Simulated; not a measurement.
Ionisation potentials (IP, minus the valence top) and electron affinities (EA, minus the conduction bottom) of 1T monolayers, computed with an electronic-structure code on cells relaxed with r2SCAN. Levels count from the vacuum; they are Kohn-Sham or hybrid levels of free sheets, without interface dipoles, strain from stacking or quasiparticle shifts. No spin polarisation and no zero-point or thermal terms; whether a cell exists isn't addressed.

| sheet | a (Å) | IP, r2SCAN (eV) | EA, r2SCAN (eV) | IP, HSE06 (eV) | EA, HSE06 (eV) |
| --- | --- | --- | --- | --- | --- |
| TiO2 | 2.973 | 8.68 | 5.54 | 9.43 | 5.08 |
| ZrO2 | 3.266 | 8.17 | 3.19 | 8.92 | 2.79 |
| HfO2 | 3.232 | 8.21 | 2.74 | 8.96 | 2.35 |

Band edges with HSE06: TiO2 (0.146, 0.151, 0) → Γ; ZrO2 K–Γ (0.50) → K; HfO2 K–Γ (0.50) → M.

**Question.** How do the edges move across the family with HSE06?

**Answer.** The IP runs from 8.92 eV (ZrO2) to 9.43 eV (TiO2), a span of 0.51 eV; the EA spans 2.73 eV. In order of IP: ZrO2, HfO2, TiO2.

Spin-orbit coupling is left out, which matters wherever the heavy atoms make up the band edges.

Where an edge lies off the special points, it is a point of the mesh or the k point where a search put PBE's edge or least direct gap, reused for the other functionals, whose own edges may lie a little apart.

Coordinates of k points refer to the reciprocal vectors of the primitive cell of the runs.

The meshes of the hybrids are coarse, so their gaps aren't converged to the digits shown.

Run times: 10 of the runs behind this (inputs of 3 atoms) needed 3.7 to 73 s of wall time each (median 17 s), on 2 threads of AMD EPYC 7R13 (Zen 3), plus one NVIDIA H100 GPU for 6 of the runs. Among them: PBE band structure (2 runs), 3.7 to 4.3 s each on 2 threads; HSE06 single point (2 runs), 22 to 73 s each on one NVIDIA H100 GPU, with 2 threads. This isn't a like-for-like benchmark. The hosts were shared, and the program was a development build.
